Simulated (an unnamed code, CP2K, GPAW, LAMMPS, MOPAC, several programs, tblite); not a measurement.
# Many methods on one cell: Li₂IF (ordering on rocksalt)

Li₂IF, ordered on the rocksalt lattice (R-3m) with 4 atoms a cell, relaxed with r2SCAN in the unnamed code, was computed with several methods. Space group R-3m (No. 166), trigonal; conventional cell a = 3.772 Å, c = 17.176 Å, 17.64 Å³ an atom. F has 6 Li at 2.42 Å; I has 6 Li at 2.83 Å; Li has 3 F at 2.42 Å and 3 I at 2.83 Å. (Calculated; spin-unpolarised; the phase may be known or hypothetical.)

```cif
data_structure
_symmetry_space_group_name_H-M 'P 1'
_symmetry_Int_Tables_number 1
_cell_length_a 6.1254
_cell_length_b 6.1254
_cell_length_c 6.1254
_cell_angle_alpha 35.865
_cell_angle_beta 35.865
_cell_angle_gamma 35.865
_cell_volume 70.54
loop_
_atom_site_label
_atom_site_type_symbol
_atom_site_fract_x
_atom_site_fract_y
_atom_site_fract_z
_atom_site_occupancy
F1 F 0.00000 0.00000 0.00000 1
I1 I 0.50000 0.50000 0.50000 1
Li1 Li 0.27200 0.27200 0.27200 1
Li2 Li 0.72800 0.72800 0.72800 1
```

Gaps and times are for a single point on this cell; volume and bulk modulus come from each method's own relaxation or energy curve at fixed shape, which is too stiff where a cell has free coordinates or axes. Times are rough, from shared hosts (Intel Xeon Platinum 8259CL CPU @ 2.50GHz), and each method has its own mesh and cell size. A dagger marks a closed or tiny gap in a crystal that DFT finds insulating: a failure of the method or a wrong SCF state. A double dagger marks a value from a curve with shape and coordinates held. A star marks a curve whose lowest point is an end point. PM6 (MOPAC), PM7 (MOPAC), GFN1-xTB (tblite), GFN2-xTB (tblite) treat a cluster of cells at its zone centre, which samples few k points: where these miss a band edge, the gap comes out too large for that reason alone. Gaps from k meshes are read at a limited set of points (mesh, symmetry points, PBE's band edges), so each method's own least gap may be somewhat smaller. Force fields have no electrons; where one was fitted to this phase, its volume and modulus reflect the fit. xTB and the PM methods were fitted mostly to molecules, and can miss a solid's gap by electronvolts. Minimal bases can be far off for gaps. Curves at held shape can't give the bulk modulus of a layered or molecular crystal, so none is listed. GLLB-SC's gap includes the derivative discontinuity. d marks a direct gap, i an indirect one (no mark: not told apart), a dash a value that wasn't computed or didn't pass its checks.

```tsv
method	kind	gap (eV)	own volume (Å³/atom)	bulk modulus (GPa)	atoms computed	processor time
ffield.eim (LAMMPS)	force field	–	–	–	4	–
light PBE (260 eV and a coarse mesh)	light plane-wave	2.01 d	–	–	4	1.3 s
PBE	semilocal	2.03 d	17.93	–	4	5.5 s
PBE/single zeta (GPAW)	small basis	2.17 d	–	–	4	–
PM7 (MOPAC)	semi-empirical	11.31	–	–	108	–
PM6 (MOPAC)	semi-empirical	7.99	–	–	108	–
r2SCAN	semilocal	2.59 d	17.64	–	4	13 s
GFN1-xTB (tblite)	tight binding	0.01†	19.41*‡	–	108	–
GFN2-xTB (tblite)	tight binding	2.63	–	–	108	–
GLLB-SC (GPAW)	model potential	4.53	–	–	4	–
PBE/SZV (CP2K)	small basis	2.40 d	–	–	4	–
PBE/DZVP (CP2K)	small basis	1.97 d	18.07‡	–	4	–
```

Against r2SCAN (2.59 eV) and with closed or daggered gaps left aside, the nearest gap at the points sampled is that of GFN2-xTB (tblite) (+0.04 eV) and the farthest that of PM7 (MOPAC) (+8.72 eV). r2SCAN is only a yardstick of convenience: semilocal gaps usually lie below measured ones, which GLLB-SC and hybrids aim to mend.

Volumes against r2SCAN's: PBE +1.7 %.

Relaxed on its own, the cell leaves this structure with ffield.eim (LAMMPS), so no volume is listed.

Spin-orbit coupling is left out, which matters wherever the heavy atoms make up the band edges.
